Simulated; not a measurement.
Ionisation potentials (IP, minus the valence top) and electron affinities (EA, minus the conduction bottom) of 1T monolayers, computed with a plane-wave code on cells relaxed with r2SCAN. Levels count from the vacuum; they are Kohn-Sham or hybrid levels of free sheets, without interface dipoles, strain from stacking or quasiparticle shifts. Computed values alone, no measurements; non-magnetic cells, some hypothetical.

```json
{"sheet": "TiO2", "a (Å)": "2.973", "IP, r2SCAN (eV)": "8.68", "EA, r2SCAN (eV)": "5.54", "IP, HSE06 (eV)": "9.43", "EA, HSE06 (eV)": "5.08"}
{"sheet": "ZrO2", "a (Å)": "3.266", "IP, r2SCAN (eV)": "8.17", "EA, r2SCAN (eV)": "3.19", "IP, HSE06 (eV)": "8.92", "EA, HSE06 (eV)": "2.79"}
{"sheet": "HfO2", "a (Å)": "3.232", "IP, r2SCAN (eV)": "8.21", "EA, r2SCAN (eV)": "2.74", "IP, HSE06 (eV)": "8.96", "EA, HSE06 (eV)": "2.35"}
{"sheet": "TiS2", "a (Å)": "3.425", "IP, r2SCAN (eV)": "6.12", "EA, r2SCAN (eV)": "5.77", "IP, HSE06 (eV)": "6.35", "EA, HSE06 (eV)": "5.51"}
{"sheet": "ZrS2", "a (Å)": "3.693", "IP, r2SCAN (eV)": "6.82", "EA, r2SCAN (eV)": "5.23", "IP, HSE06 (eV)": "7.13", "EA, HSE06 (eV)": "5.06"}
{"sheet": "HfS2", "a (Å)": "3.649", "IP, r2SCAN (eV)": "6.73", "EA, r2SCAN (eV)": "5.04", "IP, HSE06 (eV)": "7.06", "EA, HSE06 (eV)": "4.87"}
{"sheet": "ZrSe2", "a (Å)": "3.811", "IP, r2SCAN (eV)": "6.02", "EA, r2SCAN (eV)": "5.11", "IP, HSE06 (eV)": "6.22", "EA, HSE06 (eV)": "4.97"}
```

Band edges with HSE06: TiO2 (0.146, 0.151, 0) → Γ; ZrO2 K–Γ (0.50) → K; HfO2 K–Γ (0.50) → M; TiS2 Γ → M; ZrS2 Γ → M; HfS2 Γ → M; ZrSe2 Γ → M.

Task: How do the edges move across the family with HSE06?

Result: The IP runs from 6.22 eV (ZrSe2) to 9.43 eV (TiO2), a span of 3.21 eV; the EA spans 3.16 eV. In order of IP: ZrSe2, TiS2, HfS2, ZrS2, ZrO2, HfO2, TiO2.

Spin-orbit coupling is left out, which matters wherever the heavy atoms make up the band edges.

Where an edge lies off the special points, it is a point of the mesh or the k point where a search put PBE's edge or least direct gap, reused for the other functionals, whose own edges may lie a little apart.

Coordinates of k points refer to the reciprocal vectors of the primitive cell of the runs.

The meshes of the hybrids are coarse, so their gaps aren't converged to the digits shown.

Wall time of the runs with 3 atoms in the input, where recorded: PBE band structure (5 runs), 3.7 to 5.9 s each on 2 threads; r2SCAN single point (5 runs), 7.2 to 12 s each on 2 threads; r2SCAN relaxation (5 runs), 4.9 to 28 s each on one NVIDIA H100 GPU, with 2 threads; PBE relaxation (5 runs), 6.7 to 45 s each on one NVIDIA H100 GPU, with 2 threads; HSE06 single point (5 runs), 22 to 73 s each on one NVIDIA H100 GPU, with 2 threads. They ran on 2 threads of AMD EPYC 7R13 (Zen 3), plus one NVIDIA H100 GPU for 15 of the runs. Each time covers all that its run computed. The hosts were shared with other jobs. The program was a development build.
